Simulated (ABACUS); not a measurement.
# CrN in ABACUS: the effect of functional

CrN:

```
Cr N
1.0
     2.50869    0.00000    0.00000
     0.00000    2.50869    0.00000
     0.00000    0.00000    2.50869
Cr N
1 1
Direct
  0.50000 0.50000 0.50000
  0.00000 0.00000 0.00000
```

The cell was built by a generator and needn't be a form met in nature.

Alike in all runs:

```yaml
Program: ABACUS 3.10.1
Task: relaxation of cell and atoms
Potentials_or_basis: SG15 ONCV 1.2 PBE
Cutoff: 1293 eV
Density_cutoff: 5170 eV
Basis: plane waves
k_mesh: 8 × 8 × 8
Occupations: fermi-dirac, width 0.05 eV
Spin: collinear spin, ferromagnetic start
Starting_moments: "[3.0, 0.0] μB"
```

Each run relaxes the cell or the atoms first.

**Question.** One run gave: moment 1.41 μB. Which functional did it use?
A. SCAN
B. TPSS
C. PBEsol
D. PBE
E. LDA

**Answer.** A.

| functional | moment (μB) |
| --- | --- |
| LDA | 0.97 |
| PBE | 1.19 |
| PBEsol | 1.12 |
| SOGGA | 1.12 |
| BLYP | 1.20 |
| TPSS | 1.21 |
| SCAN | 1.41 |

Caveats: one lattice vector was held during the relaxation; a cell with one magnetic atom can't hold antiferromagnetic order, which such compounds often take.

Wall times with 2 atoms in the input: BLYP cell relaxation, 33 s; PBE cell relaxation, 35 s; PBEsol cell relaxation, 45 s; LDA cell relaxation, 45 s; SOGGA cell relaxation, 48 s; SCAN cell relaxation, 3.2 min; TPSS cell relaxation, 4.9 min. They ran on 4 MPI ranks of AMD EPYC 7R43 (Zen 3). This isn't a like-for-like benchmark. The hosts were shared with other jobs.
